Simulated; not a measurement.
## Two states of MnOsO₄

```
CELL_PARAMETERS angstrom
4.99222 0.00000 0.00000
0.27966 -5.60125 0.00000
0.00000 0.00000 21.10663
ATOMIC_POSITIONS crystal
Os 0.23956 0.15663 0.59585
Os 0.74560 0.80371 0.59728
Mn 0.25513 0.67966 0.47930
Mn 0.75722 0.29614 0.47402
O 0.92487 0.12116 0.40272
O 0.55431 0.10869 0.54511
O 0.04804 0.88835 0.54652
O 0.42745 0.87609 0.40463
O 0.41685 0.35446 0.42053
O 0.10043 0.32918 0.53510
O 0.61337 0.61835 0.53273
O 0.89000 0.63553 0.41873
```

Level: PBE, dipole correction along c with an applied field of 0.093 V/Å; 420 eV; 4×3×1 (shifted by 0, 0.5, 0 steps) mesh; methfessel-paxton occupations (width 0.0646 eV); the program, fixed geometry.

State A: Os2 up, Mn3 up, Mn4 up, O5 down, O8 down, O9 down, O12 down (collinear spin). State B: Os1 up, Os2 down, Mn3 up, Mn4 up, O5 down, O8 down, O9 down, O12 down (collinear spin).

Problem. Which state is lower, and how do they differ?

Solution. State B is lower by 7.0 meV an atom at zero smearing. So small a gap isn't resolved on this mesh where a state is a metal.

```json
{"state": "A", "free energy (meV/atom)": "7.0", "largest moment in a small sphere (μB)": "3.49", "net moment (μB/cell)": "6.00", "gap on mesh (eV)": "metal", "pressure (GPa)": "-4.2", "largest force (eV/Å)": "4.54"}
{"state": "B", "free energy (meV/atom)": "0.0", "largest moment in a small sphere (μB)": "3.51", "net moment (μB/cell)": "3.85", "gap on mesh (eV)": "metal", "pressure (GPa)": "-4.0", "largest force (eV/Å)": "4.24"}
```

Origin: a slab in vacuum, so it need not be a known compound. Caveats: the exchange-correlation potential is rough where the density is thin; semilocal functionals often miss the gap of such magnets; the k mesh is coarse if the cell is a metal; atoms or cell far from equilibrium; stress is the mean over slab and vacuum.

Timing: of two timed runs behind this (inputs of 12 atoms), the shorter took 48 s of wall time and the longer 51 s, on 4 threads (processor not recorded). The program was a development build.
